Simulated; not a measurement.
The cell is B₂SbN as one 8-atom ordering (I-42d) on the zincblende lattice; cell and atoms were relaxed with r2SCAN. It is tetragonal, I-42d (No. 122); conventional cell a = 4.528 Å, c = 8.619 Å, 11.04 Å³ an atom. Around N lie 4 B at 1.70 Å; around B lie 2 N at 1.70 Å and 2 Sb at 2.24 Å; around Sb lie 4 B at 2.24 Å and 4 Sb at 3.13 Å.

```cif
data_structure
_symmetry_space_group_name_H-M 'P 1'
_symmetry_Int_Tables_number 1
_cell_length_a 5.3686
_cell_length_b 5.3686
_cell_length_c 5.3686
_cell_angle_alpha 130.116
_cell_angle_beta 130.116
_cell_angle_gamma 73.222
_cell_volume 88.35
loop_
_atom_site_label
_atom_site_type_symbol
_atom_site_fract_x
_atom_site_fract_y
_atom_site_fract_z
_atom_site_occupancy
N1 N 0.00000 0.00000 0.00000 1
B1 B 0.62500 0.72820 0.60320 1
N2 N 0.25000 0.75000 0.50000 1
B2 B 0.97820 0.37500 0.10320 1
Sb1 Sb 0.50000 0.50000 0.00000 1
B3 B 0.12500 0.02180 0.39680 1
Sb2 Sb 0.75000 0.25000 0.50000 1
B4 B 0.27180 0.87500 0.89680 1
```

The questions ask for values computed with a plane-wave code on this geometry. Non-magnetic throughout. Whether this structure exists isn't addressed.

Given (8×8×8 mesh): r2SCAN gives an indirect gap of 1.47 eV, from S₀–Γ (0.27 of the way from S₀) to Γ–M (0.25 of the way from Γ); the least direct gap is 2.04 eV at Γ.

(1) What does PBE give for the gap (8×8×8 mesh)?

(2) Estimate the gap with PBE+SOC on 8×8×8.

(3) What does HSE06 give for the gap (4×4×4 mesh)?

(4) Estimate the gap with PBE0 on 4×4×4.

(5) Roughly how does the cost of the PBE+SOC run (8×8×8) compare with r2SCAN's (8×8×8)?

Results:

(1) With PBE the valence top lies at S₀–Γ (0.30 of the way from S₀) and the conduction bottom at Γ–M (0.20 of the way from Γ), 1.23 eV higher; the smallest vertical gap, at Γ, is 1.77 eV. The gap differs by -0.24 eV from r2SCAN's.

(2) With PBE+SOC the valence top lies at S₀–Γ (0.22 of the way from S₀) and the conduction bottom at Γ–M (0.20 of the way from Γ), 1.21 eV higher; the smallest vertical gap, at Γ, is 1.68 eV. Spin-orbit coupling itself accounts for -0.03 eV. The gap differs by -0.26 eV from r2SCAN's.

(3) With HSE06 the valence top lies at S₀–Γ (0.27 of the way from S₀) and the conduction bottom at Γ–M (0.20 of the way from Γ), 1.92 eV higher; the smallest vertical gap, at Γ, is 2.58 eV. The gap differs by +0.45 eV from r2SCAN's.

(4) The PBE0 gap is indirect, 2.61 eV (S₀–Γ (0.27 of the way from S₀) to Γ–M (0.20 of the way from Γ)), below the direct gap of 3.28 eV at Γ. The gap differs by +1.14 eV from r2SCAN's.

(5) About 2.8 times as much (4 core-minutes against 80 core-seconds, on 4 threads of Intel(R) Xeon(R) Processor @ 2.50GHz (Skylake/Cascade Lake), with other jobs on the host).

Only the levels marked +SOC include spin-orbit coupling.

Where an edge lies off the special points, it is a point of the mesh or the k point where a search put PBE's edge or least direct gap, reused for the other functionals, whose own edges may lie a little apart; PBE's own value is read along its path and can be a few hundredths of an eV high.

The meshes of the hybrids are coarse, so their gaps aren't converged to the digits shown.
